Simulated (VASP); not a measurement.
Set up this calculation in VASP 6.6.1, as the native input.

```
Task                    : density of states
Functional              : PBE
Potentials or basis     : VASP PAW PBE potentials, release 64 (Zr_sv, H)
Cutoff                  : 520 eV
k mesh                  : 11 × 11 × 7
Occupations             : gaussian, width 0.1 eV
Spin                    : no spin polarisation
k mesh for the DOS      : 17 × 17 × 11
Occupations for the DOS : tetrahedron
Further INCAR settings  : ALGO = Normal; EDIFF = 1e-06
```

Crystal: ZrH.

```
Zr H
1.0
     2.27426   -2.30689    0.00000
     2.27426    2.30689    0.00000
     0.00000    0.00000    5.00104
Zr H
2 2
Direct
  0.00000 0.50000 0.50000
  0.50000 0.00000 0.00000
  0.50000 0.50000 0.75000
  0.50000 0.50000 0.25000
```

The cell was built by a generator and needn't be a form met in nature.

The input as run:

POSCAR

```
ZrH                                     
1.0
    2.2742614005     -2.3068905347      0.0000000000
    2.2742614005      2.3068905347      0.0000000000
    0.0000000000      0.0000000000      5.0010370313
  Zr              H             
     2     2
Direct
     1.0000000000000000    0.5000000000000000    0.5000000000000000
     0.5000000000000000    0.0000000000000000    0.0000000000000000
     0.5000000000000000    0.5000000000000000    0.7500000000000000
     0.5000000000000000    0.5000000000000000    0.2500000000000000
```

INCAR.step1

```
SYSTEM = ZrH
PREC     = Accurate       ! precision mode
ENCUT    = 520            ! plane-wave cutoff, eV
EDIFF    = 1E-6           ! SCF threshold, eV
ISMEAR   = 0              ! smearing method
SIGMA    = 0.1            ! smearing width, eV
LREAL    = .FALSE.        ! projectors in reciprocal space
LASPH    = .TRUE.         ! aspherical terms in the spheres
NELM     = 80             ! most SCF steps
ALGO     = Normal         ! electronic algorithm
ISIF     = 2              ! what is computed and relaxed
LWAVE    = .FALSE.        ! write WAVECAR
LCHARG   = .TRUE.         ! write CHGCAR
LMAXMIX  = 4              ! l up to which the mixer works
GGA      = PE             ! functional
```

KPOINTS.step1

```
Automatic mesh
0
G
  11 11 7
  0 0 0
```

INCAR.step2

```
SYSTEM = ZrH
PREC     = Accurate       ! precision mode
ENCUT    = 520            ! plane-wave cutoff, eV
EDIFF    = 1E-6           ! SCF threshold, eV
ISMEAR   = -5             ! smearing method
SIGMA    = 0.1            ! smearing width, eV
LREAL    = .FALSE.        ! projectors in reciprocal space
LASPH    = .TRUE.         ! aspherical terms in the spheres
NELM     = 80             ! most SCF steps
ALGO     = Normal         ! electronic algorithm
ISIF     = 2              ! what is computed and relaxed
LWAVE    = .FALSE.        ! write WAVECAR
LCHARG   = .FALSE.        ! write CHGCAR
LMAXMIX  = 4              ! l up to which the mixer works
GGA      = PE             ! functional
LORBIT   = 10             ! projections on sites
NEDOS    = 2001           ! points of the DOS
ICHARG   = 11             ! starting density
```

KPOINTS.step2

```
Automatic mesh
0
G
  17 17 11
  0 0 0
```

Potentials or basis: VASP PAW PBE potentials, release 64 (Zr_sv, H).

The run is started by

```console
$ cat potpaw_PBE.64/Zr_sv/POTCAR potpaw_PBE.64/H/POTCAR > POTCAR
$ cp INCAR.step1 INCAR
$ cp KPOINTS.step1 KPOINTS
$ mpirun -np 1 vasp_std > vasp.out
$ cp INCAR.step2 INCAR
$ cp KPOINTS.step2 KPOINTS
$ mpirun -np 1 vasp_std > vasp.out
```

Results of the run:

```yaml
Valence_electrons_inside_the_program's_atomic_spheres: Zr 9.75; H 0.61
```

Run time: 2.3 min on 1 thread of Intel(R) Xeon(R) 6975P-C (Granite Rapids), on a shared host, peak memory 0.46 GiB.
